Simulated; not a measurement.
# LuN: input and output

Input file of the program:

```yaml
crystal:
  lattice:
    - [0.0, 2.354665, 2.354665]
    - [2.354665, 0.0, 2.354665]
    - [2.354665, 2.354665, 0.0]
  atoms:
    - { symbol: "N", position: [0.5, 0.5, 0.5] }
    - { symbol: Lu, position: [0.0, 0.0, 0.0] }
  symmetry: { tolerance: 0.0003 }
kpoints:
  mp_grid: { grid: [9, 9, 9], shift: [0, 0, 0] }
  band_path:
    path:
      - [0.0, 0.0, 0.0]
      - [0.5, 0.0, 0.5]
      - [0.625, 0.25, 0.625]
      - [0.375, 0.375, 0.75]
      - [0.0, 0.0, 0.0]
      - [0.5, 0.5, 0.5]
      - [0.5, 0.25, 0.75]
      - [0.5, 0.0, 0.5]
    npoints: 8
magnetization:
  spin_polarized: false
scf:
  occupations: { method: fermi_dirac, width: 0.015 }
  lower_state_search: "off"
  max_iter: 200
hamiltonian:
  pseudopotentials: { kind: paw }
  xc: pbesol
basis:
  ecutwfc: 420
  fft_grid_basis: typed
output:
  forces: true
  stress: true
  eigenvalues: true
  bader: true
  populations: true
  elf: true
  write_potential: true
  volumetric_format: npy
  dos:
    e_range: [-12, 8]
    de: 0.05
    projected: { site_lists: { Lu: [Lu], "N": ["N"] } }
checkpoint:
  read: saved_state
```

The saved state is an earlier solution for the same cell, perhaps on another mesh. 

Excerpt of what it printed:

```
Free energy (F): -14993.8257 eV
Harris-Foulkes:  -14993.8257 eV  (|F-HF|=8.02e-10)
Internal energy: -14993.8255 eV  (E = F + TS)
E sigma→0 (E₀):  -14993.8256 eV
Entropy (-TS):   -0.0002 eV (-0.096 meV/atom)
Fermi energy:    16.9957 eV
--- Per-component energies (eV) ---
  E_band       = 169.4856
  E_kinetic    = 554.3449
  E_local      = -6088.2633  (includes V_loc(G=0)·N_el)
  E_nonlocal   = 625.0875
  E_hartree    = 2542.7188
  E_xc         = -279.1360
  E_vxc        = -337.6776  (∫ρ·V_xc dr)
  E_paw        = -7377.0952  (= ΣΔE_a)
  E_vpaw       = 330.5600  (= ΣTr[D̂ρ^β])
  E_aug_tail   = 0.0001  (compensation charges beyond the density's cutoff)
  E_ewald      = -4972.7025
  E_core_change = 1.2203  (= ΣΔE_core)
  E_smearing   = -0.0002  (= −TS)
--- Stress (GPa, compression-positive) ---
       -0.8529       0.0000       0.0000
        0.0000      -0.8529       0.0000
        0.0000       0.0000      -0.8529
  P = ⅓ Tr σ = -0.8529 GPa (-8.529 kbar)
--- Bader charges: 2 sites ---
  site symbol  charge [e]  shift [e]
     0      N     -1.8231     0.0005
     1     Lu      1.8231     0.0005
```

Origin: a known structure type with other elements, at an estimated volume, so it need not be a known compound.

Time and hardware: the run behind this (2 atoms in its input) took 9.4 s (wall time) on one thread (processor not recorded). The program was a development build.
